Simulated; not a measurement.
**A decomposition energy, worked out: BRu**

The calculation used DFT PBE, scalar-relativistic, plane waves, PAW. Settings: cutoff 420 eV, Γ-centred meshes spaced at most about 0.3 Å⁻¹, and about 0.25 Å⁻¹ or finer for metals (2π included), Gaussian smearing. No spin polarisation.

Formation energies are uncorrected and refer to the elements' standard structures at the same level.

All energies are static (0 K, no zero-point motion).

A trial structure of BRu (reached from: a relaxed cell, shaken at random and relaxed again; relaxed: space group P-6m2 (No. 187), a = 2.868 Å, c = 2.857 Å) has a formation energy of -0.325 eV/atom. At its composition the lowest mixture among the elements and 4 reference phases computed alike (others may be missing) consists of these:

| phase | source | ΔE_f (eV/atom) |
| --- | --- | --- |
| Ru (solid) | element | 0.000 |
| B3Ru2 (P6_3/mmc) | COD | -0.330 |

Question: Write the balanced decomposition and find its energy per atom, per formula unit and per mole of formula units.

Answer: Balancing B and Ru gives 3 BRu → Ru + B3Ru2. The left side holds 6 atoms, and the products take 1/6 (Ru) and 5/6 (B3Ru2) of them. The mixture therefore lies at 1/6 × (0.000) + 5/6 × (-0.330) = -0.275 eV/atom. The reaction energy is -0.275 − (-0.325) = 0.050 eV/atom. Times 2 atoms that is 0.100 eV per BRu, and times 96.485 it is 10 kJ per mole of BRu. Decomposition is uphill, so the structure is stable against the phases compared; others may be missing.
